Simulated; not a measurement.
The cell of ScAl3 is invented: random cell by space group and Wyckoff sites (Fm-3m, No. 225). Lengths were set from tabulated atomic sizes, so they are only a guess.

```
Sc Al
1.0
     0.00000    3.31326    3.31326
     3.31326    0.00000    3.31326
     3.31326    3.31326    0.00000
Sc Al
1 3
Direct
  0.50000 0.50000 0.50000
  0.75000 0.75000 0.75000
  0.00000 0.00000 0.00000
  0.25000 0.25000 0.25000
```

Method: DFT PBE, scalar-relativistic, plane waves, PAW. Cutoff 420 eV, Gaussian smearing, Γ-centred meshes. Cell and atoms relax first on a coarse mesh and then on a finer one. In between, the cell is made exact in the group found at 0.06 Å. In metals the finer mesh still leaves noise of several meV/atom or more. The steps can't lower the symmetry of their start. No spin polarisation in the relaxation; trial moments died out in a coarse test.

A guess keeps its type if space group and coordination stay and the shape of the cell changes little (axis ratios within about 15 %, angles within 6°); the volume may change.

Question: Will the relaxed cell still be of the starting type?

Answer: It keeps its type: symmetry leaves only the cell edge free. The symmetry stays Fm-3m (No. 225). The end has the BiF3 (D0_3) type. The volume per atom shrinks by 1.0 %, from 18.2 to 18.0 Å³. The shortest distance goes from 2.87 Å (Sc–Al and Al–Al) to 2.86 Å (Sc–Al and Al–Al). Counting neighbours within 15 % of an atom's shortest distance, the start has Al 8, Sc 8 and the end Al 8, Sc 8.

Formation energies are uncorrected and refer to the elements' standard structures at the same level.

Question: At what energy does it end?

Answer: −0.10 eV/atom.

The last run used a 12×12×12 mesh for its 4-atom cell and Gaussian smearing of 0.10 eV. Symmetry constrained the relaxation, so the result can be a saddle point. Another cell of ScAl3 relaxed alike, in Pm-3m, lies 0.36 eV/atom lower, so this cell isn't the stable form at this level.

Wall-clock times with 4 atoms in the input, where recorded: PBE single point (2 runs), 1.4 to 4.9 s each; PBE cell relaxation (3 runs), 2.8 to 27 s each. They ran on one thread of Intel Xeon Platinum 8259CL (Skylake/Cascade Lake). Launch command: `dft run input.yaml --threads 1 --pin off --max-ram 2560MiB --backend cpu --events-out ev --progress --plain --runs-dir out`. The times give a sense of scale, and aren't a controlled comparison. The hosts were shared with other jobs. The program was a development build.
